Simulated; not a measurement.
KH in the NiAs-type structure, relaxed with r2SCAN: 6 runs, each a construction of maximally localised Wannier functions. The symmetry is P6_3/mmc (No. 194, hexagonal); conventional cell a = 3.896 Å, c = 6.864 Å, 22.56 Å³ an atom. K has 6 H at 2.83 Å; H has 6 K at 2.83 Å. Note: simulated data, non-magnetic, for a generated structure that need not be the stable one.

```yaml
crystal:
  lattice:
    - [3.89611, 0.00000, 0.00000]
    - [-1.94806, 3.37413, 0.00000]
    - [0.00000, 0.00000, 6.86446]
  atoms:
    - { symbol: K, position: [0.00000, 0.00000, 0.00000] }
    - { symbol: K, position: [0.00000, 0.00000, 0.50000] }
    - { symbol: H, position: [0.33333, 0.66667, 0.25000] }
    - { symbol: H, position: [0.66667, 0.33333, 0.75000] }
```

Windows count from the top of the filled bands; a dash means that no such window was set (without an outer window there is no disentanglement). Rows marked drawn have settings drawn at random (some not listed).

```json
{"functional": "PBE", "SCF mesh": "6×6×4", "trial orbitals": "H s", "functions": "2", "mesh": "6×6×4", "window (eV)": "–", "frozen (eV)": "–", "settings": "chosen", "Ω total (Å²)": "3.49", "Ω invariant (Å²)": "3.48", "largest spread (Å²)": "1.74", "least projectability": "0.94", "interpolation miss of the model's filled bands (eV, to the nearest computed level)": "0.004"}
{"functional": "PBE", "SCF mesh": "6×6×4", "trial orbitals": "H s", "functions": "2", "mesh": "6×6×2", "window (eV)": "–", "frozen (eV)": "–", "settings": "chosen", "Ω total (Å²)": "3.40", "Ω invariant (Å²)": "3.39", "largest spread (Å²)": "1.70", "least projectability": "0.94", "interpolation miss of the model's filled bands (eV, to the nearest computed level)": "0.030"}
{"functional": "PBE", "SCF mesh": "6×6×4", "trial orbitals": "H s", "functions": "2", "mesh": "12×12×4", "window (eV)": "–", "frozen (eV)": "–", "settings": "chosen", "Ω total (Å²)": "3.57", "Ω invariant (Å²)": "3.57", "largest spread (Å²)": "1.79", "least projectability": "0.94", "interpolation miss of the model's filled bands (eV, to the nearest computed level)": "0.002"}
{"functional": "r2SCAN", "SCF mesh": "6×6×4", "trial orbitals": "H s", "functions": "2", "mesh": "6×6×4", "window (eV)": "–", "frozen (eV)": "–", "settings": "chosen", "Ω total (Å²)": "3.35", "Ω invariant (Å²)": "3.34", "largest spread (Å²)": "1.67", "least projectability": "0.95", "interpolation miss of the model's filled bands (eV, to the nearest computed level)": "0.003"}
{"functional": "HSE06", "SCF mesh": "6×6×4", "trial orbitals": "H s", "functions": "2", "mesh": "6×6×4", "window (eV)": "–", "frozen (eV)": "–", "settings": "chosen", "Ω total (Å²)": "3.33", "Ω invariant (Å²)": "3.33", "largest spread (Å²)": "1.67", "least projectability": "0.95", "interpolation miss of the model's filled bands (eV, to the nearest computed level)": "–"}
{"functional": "PBE", "SCF mesh": "6×6×4", "trial orbitals": "H s (plain search)", "functions": "2", "mesh": "6×6×4", "window (eV)": "–", "frozen (eV)": "–", "settings": "drawn", "Ω total (Å²)": "3.49", "Ω invariant (Å²)": "3.48", "largest spread (Å²)": "1.74", "least projectability": "0.94", "interpolation miss of the model's filled bands (eV, to the nearest computed level)": "0.004"}
```

For H s with PBE the spread goes 3.40 Å² (6×6×2), 3.49 Å² (6×6×4), 3.57 Å² (12×12×4): finite differences on a coarse mesh understate it.

Run times: 6 timed runs behind this (inputs of 4 atoms) needed 1.6 s to 2.1 min of wall time each (median 2.3 s), on 4 threads of Intel Xeon Platinum 8259CL (Skylake/Cascade Lake). Launch command: `dft run input.yaml --threads 4 --pin off --max-ram 3686MiB --backend cpu --events-out ev --progress --plain --runs-dir out`. The hosts were shared with other jobs. The program was a development build.
